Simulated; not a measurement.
Formation energy of ThAs in the PtS-type structure

Computed with an electronic-structure code (plane waves, PAW, 420 eV cutoff): PBE, scalar-relativistic, no spin polarisation, 8×8×6 k-mesh, Gaussian smearing of 0.05 eV; PAW files: the program's generated set soft_2.

The start was a prototype's sites filled with these elements. The Crystallography Open Database lists the compound in space group Fm-3m (rock salt), so this is a trial structure.

Symmetry: P4_2/mmc, No. 131, tetragonal system. The conventional cell has a = 4.310 Å, b = 4.310 Å, c = 7.677 Å, α = 90.00°, β = 90.00°, γ = 90.00°. Th (site symmetry mmm) is surrounded by 4 As at 2.89 Å. As (site symmetry -4m2) has 4 Th at 2.89 Å as nearest neighbours. (Shells end 15 % past the nearest neighbour.)

The elements were computed in their standard states with the same datasets, cutoff and functional (metals past bismuth relaxed, though not below 94.5 % of their measured volumes, the rest of the way estimated from pressure and bulk modulus). Absolute energies hang on the potentials; compare differences alone.

Energy of the relaxed cell (4 atoms, smearing extrapolated to zero): -36181.661 eV. Elements, in eV/atom: Th -13233.677, As -4856.136.

Q: What is the formation energy?

A: [-36181.661 − (2 × -13233.677 + 2 × -4856.136)] / 4 = -0.51 eV/atom, or -49 kJ per mole of atoms.

The value is for 0 K, without zero-point energy. A negative value shows stability against the elements alone, not against other compounds or structures.

A formal count (Th⁴⁺, As³⁻) leaves 1 electron a formula unit beyond the anions' closed shells. It goes into the bands above the anion p states, which fits the metal found.

The equation of state has an unusual shape (B0′ outside 2.8 to 7.5), so B0 is less sure. For elements this heavy, spin–orbit coupling would shift levels and gaps; it isn't included here.

Wall-clock times with 4 atoms in the input, where recorded: PBE fixed-volume relaxation (7 runs), 11 to 15 s each; PBE single point, 27 s. They ran on 2 threads of AMD EPYC 9R45 (Zen 5). Launch command: `dft run input.yaml --threads 2 --pin off --max-ram 3072MiB --backend cpu --events-out ev --progress --plain --runs-dir out`. Each time covers all that its run computed. The hosts were shared with other jobs. The program was a development build.
